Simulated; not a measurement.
The calculation used DFT PBE, scalar-relativistic, plane waves, PAW. All cells share a 420 eV cutoff and Γ-centred k meshes spaced at most about 0.3 Å⁻¹ (about 0.25 or finer for metals, 2π included). No spin polarisation.

All energies are static (0 K, no zero-point motion).

Two forms of CuAu₃Se₃ were relaxed alike.

A.

```
CELL_PARAMETERS angstrom
3.53325 2.03992 3.77843
-3.53325 2.03992 3.77843
0.00000 -4.07985 3.77843
ATOMIC_POSITIONS crystal
Cu 0.00000 0.00000 0.00000
Se 0.50000 0.50000 0.50000
Se 0.79565 0.79565 0.79565
Se 0.20435 0.20435 0.20435
Au 0.50000 0.50000 0.00000
Au 0.00000 0.50000 0.50000
Au 0.50000 0.00000 0.50000
```

B.

```
CELL_PARAMETERS angstrom
5.30466 0.00000 0.00000
0.00000 5.30466 0.00000
0.00000 0.00000 5.30466
ATOMIC_POSITIONS crystal
Cu 0.00000 0.00000 0.00000
Se 0.00000 0.50000 0.50000
Se 0.50000 0.00000 0.50000
Se 0.50000 0.50000 0.00000
Au 0.50000 0.00000 0.00000
Au 0.00000 0.50000 0.00000
Au 0.00000 0.00000 0.50000
```

Question: Which would you expect to be lower, and how large is the difference?

Answer: A is lower, by 178 meV/atom. A has space group R-3m (No. 166), 23.3 Å³/atom and no gap on its mesh; B has space group Pm-3m (No. 221), 21.3 Å³/atom and no gap. Counting Se atoms around Au and Cu (those within 1.25 times the shortest such distance or 1.15 times the sum of covalent radii; a plus sign parts nearer from farther groups; the shortest distance is added where it is long for a bond), A has Cu 2, Au 2+2 and B has Cu 12 from 3.8 Å, Au 4. The lower one is the more open, so pressure narrows the difference. Even the lower one lies +0.07 eV/atom against the reference forms of the elements (uncorrected), so neither is stable at this level. Both come from invented guesses.

Spin–orbit coupling, which can matter for Au, is left out. No Hubbard U is applied to the 3d shell of Cu. Cells relaxed within their symmetry can be saddle points.
